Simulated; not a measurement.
PBi as a buckled honeycomb monolayer was relaxed with 5 functionals in a plane-wave code, cell and atoms free, the symmetry of the start kept (meshes: PBE 12×12×1, r2SCAN 12×12×1, PBEsol 12×12×1, LDA 12×12×1, HSE06 6×6×1). The calculation is spin-unpolarised, and the structure need not be a phase that has been made.

The r2SCAN result:
```
CELL_PARAMETERS angstrom
3.85227 0.00000 0.00000
-1.92614 3.33616 0.00000
0.00000 0.00000 26.58566
ATOMIC_POSITIONS crystal
P 0.33333 0.66667 0.31843
Bi 0.66667 0.33333 0.37340
```
The sheet repeats along a and b alone.

The sheet's in-plane cell has a = 3.852 Å, b = 3.852 Å (γ = 120.0°), and its outermost atoms lie 1.46 Å apart along the normal. P has 3 Bi at 2.66 Å; Bi has 3 P at 2.66 Å.

**Question.** What lattice does HSE06 give?

**Answer.** a = 3.843 Å; the area differs by -0.5 % from r2SCAN's. P has 3 Bi at 2.65 Å; Bi has 3 P at 2.65 Å.

**Question.** What lattice does PBE give?

**Answer.** a = 3.878 Å; the area differs by +1.3 % from r2SCAN's. P is surrounded by 3 Bi at 2.68 Å; Bi is surrounded by 3 P at 2.68 Å.

**Question.** Held at the r2SCAN cell, what mean stress do LDA and PBE find, and does its sign point to their own minimum?

**Answer.** Yes. LDA -1.10 N/m, and its relaxed area is -3.8 % from r2SCAN's; PBE +0.56 N/m, and its relaxed area is +1.3 % from r2SCAN's. Compression counts positive, so a positive stress asks for a larger cell.

Cost: 7 timed runs behind this (inputs of 2 atoms) needed 5.4 to 74 s of wall time each (median 9.6 s), on 2 threads of AMD EPYC 7R13 (Zen 3), plus one NVIDIA H100 GPU for 5 of the runs. Among them: LDA single point, 5.4 s on 2 threads; HSE06 relaxation, 74 s on one NVIDIA H100 GPU, with 2 threads. The times give a sense of scale, and aren't a controlled comparison. The hosts were shared, and the program was a development build.
